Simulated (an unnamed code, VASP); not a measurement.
## Two plane-wave programs on Be2S

```
Be S
1.0
     3.25718    0.00000    0.00000
    -1.62859    2.82080    0.00000
     0.00000    0.00000    4.45248
Be S
2 1
Direct
  0.33333 0.66667 0.73429
  0.33333 0.66667 0.26571
  0.00000 0.00000 0.00000
```

Alike in both runs: task relaxation of cell and atoms; functional PBE; k mesh 12 × 12 × 8; occupations gaussian, width 0.1 eV; no spin polarisation.

|  | VASP | unnamed code |
| --- | --- | --- |
| version | VASP 6.6.1 | unnamed code |
| potentials or method | VASP PAW PBE potentials, release 64 (Be, S) | scalar-relativistic, plane waves, PAW |
| plane-wave cutoff (eV) | 600 | 420 |
| valence electrons in the cell | 10 | 10 |

|  | VASP | unnamed code | unnamed code less VASP |
| --- | --- | --- | --- |
| gap on the k mesh at the Fermi level, each at its own relaxed structure (eV) | none | none | - |
| relaxed volume (Å³/atom) | 13.64 | 13.61 | -0.024 |
| relaxed cell length with the largest relative difference (Å) | 4.452 | 4.449 | -0.0033 |

A gap of «none» marks a metal or a gap that the smearing closes.

Caveats: the relaxation stopped at its first step, so nothing moved.

How long it took:

|  | VASP | unnamed code |
| --- | --- | --- |
| wall time | not given | 17 s |
| run on | 1 core | 1 thread |
| processor | Intel Xeon Platinum 8375C (Ice Lake) | Intel Xeon at 2.7 GHz |
| launch command | `mpirun -np 1 vasp_std > vasp.out` | `dft run input.yaml --threads 1 --pin off --max-ram 2560MiB --backend cpu --events-out ev --progress --plain --runs-dir out` |

Each time is that of a single run on a host shared with other jobs, which can slow it. The unnamed code's time covers its whole relaxation, of 4 steps. The unnamed code was a development build. These times show the scale of the cost.
